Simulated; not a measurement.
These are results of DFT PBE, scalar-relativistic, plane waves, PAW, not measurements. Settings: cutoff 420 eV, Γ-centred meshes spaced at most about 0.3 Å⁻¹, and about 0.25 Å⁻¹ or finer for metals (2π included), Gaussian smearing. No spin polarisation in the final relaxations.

All energies are static (0 K, no zero-point motion).

Compare these two cells of GaAsSe2, each relaxed at this level.

A. Space group P6/mmm (No. 191), hexagonal, a = 2.952 Å, c = 11.109 Å. Ga has 2 Se at 2.81 Å and 6 Ga at 2.95 Å; As is surrounded by 2 Se at 2.75 Å and 6 As at 2.95 Å; around Se lie 1 As at 2.75 Å, 1 Ga at 2.81 Å and 6 Se at 2.95 Å.

B. Space group P-4m2 (No. 115), tetragonal, a = 4.890 Å, c = 4.289 Å. Ga is surrounded by 4 Se at 2.70 Å; As has 4 Se at 2.64 Å; around Se lie 2 As at 2.64 Å and 2 Ga at 2.70 Å.

Task: Which is lower in energy, and by how much?

Result: B is lower, by 252 meV/atom. A has space group P6/mmm (No. 191), 21.0 Å³/atom and no gap on its mesh; B has space group P-4m2 (No. 115), 25.6 Å³/atom and no gap. Counting As or Se atoms around Ga (for each partner element, those within 1.25 times its shortest distance or 1.15 times the sum of covalent radii, where it is the nearest in units of that sum or under 1.3), A has Ga 2 and B has Ga 4. The lower one is the more open, so pressure narrows the difference. Both come from invented guesses. A third cell relaxed alike, in R-3m, lies 141 meV/atom below the lower of the two.

Cells relaxed within their symmetry can be saddle points.

Run times: 3 of the runs behind this (PBE cell relaxation; inputs of 4 atoms) needed 46 s to 2.1 min of wall time each, on one thread of Intel Xeon Platinum 8488C (Sapphire Rapids). Launch command: `dft run input.yaml --threads 1 --pin off --max-ram 2560MiB --backend cpu --events-out ev --progress --plain --runs-dir out`. The hosts were shared with other jobs. The program was a development build.
